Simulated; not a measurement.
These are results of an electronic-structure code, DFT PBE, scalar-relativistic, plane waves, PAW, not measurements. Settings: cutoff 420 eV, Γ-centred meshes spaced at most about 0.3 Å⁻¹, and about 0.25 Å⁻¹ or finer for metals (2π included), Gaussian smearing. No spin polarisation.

Each guess is relaxed in cell and atoms at zero pressure, on a coarse mesh first where it starts far from rest and then on a converged one. The steps can't lower the symmetry of the start, but it can rise. Energies are static (0 K, no zero-point motion).

Two unrelaxed guesses for Zr₃SiO:

A.

```
CELL_PARAMETERS angstrom
3.27719 0.00000 0.00000
0.00000 3.27719 0.00000
0.00000 0.00000 7.28723
ATOMIC_POSITIONS crystal
Zr 0.00000 0.00000 0.00000
Zr 0.00000 0.00000 0.33849
Zr 0.00000 0.00000 0.66151
Si 0.50000 0.50000 0.50000
O 0.50000 0.50000 0.00000
```

B.

```
CELL_PARAMETERS angstrom
4.27640 0.00000 0.00000
0.00000 4.27640 0.00000
0.00000 0.00000 4.27640
ATOMIC_POSITIONS crystal
Zr 0.50000 0.00000 0.50000
Zr 0.00000 0.50000 0.50000
Zr 0.50000 0.50000 0.00000
Si 0.00000 0.00000 0.00000
O 0.50000 0.50000 0.50000
```

Task: Which guess leads to the lower structure, and by how much?

Result: B ends lower, by 283 meV/atom. A: P4/mmm at 15.7 Å³/atom → P4/mmm at 19.1 Å³/atom; B: Pm-3m at 15.6 Å³/atom → Pm-3m (antiperovskite type) at 17.0 Å³/atom. Counting Si or Zr atoms around O (for each partner element, those within 1.25 times its shortest distance or 1.15 times the sum of covalent radii, where it is the nearest in units of that sum or under 1.3), the end of A has O 4 and the end of B has O 6. End of A. Conventional cell: a = 3.058 Å, c = 10.186 Å. Around Zr on a site of symmetry 4/mmm lie 4 O at 2.16 Å, 4 Zr at 3.06 Å and 2 Zr at 3.30 Å; around Si lie 8 Zr at 2.81 Å and 4 Si at 3.06 Å; O is surrounded by 4 Zr at 2.16 Å; 1 more site not described. End of B. Conventional cell: a = 4.395 Å. Around Zr lie 2 O at 2.20 Å, 4 Si at 3.11 Å and 8 Zr at 3.11 Å; around Si lie 12 Zr at 3.11 Å; around O lie 6 Zr at 2.20 Å.

Ends held by symmetry can be saddle points.
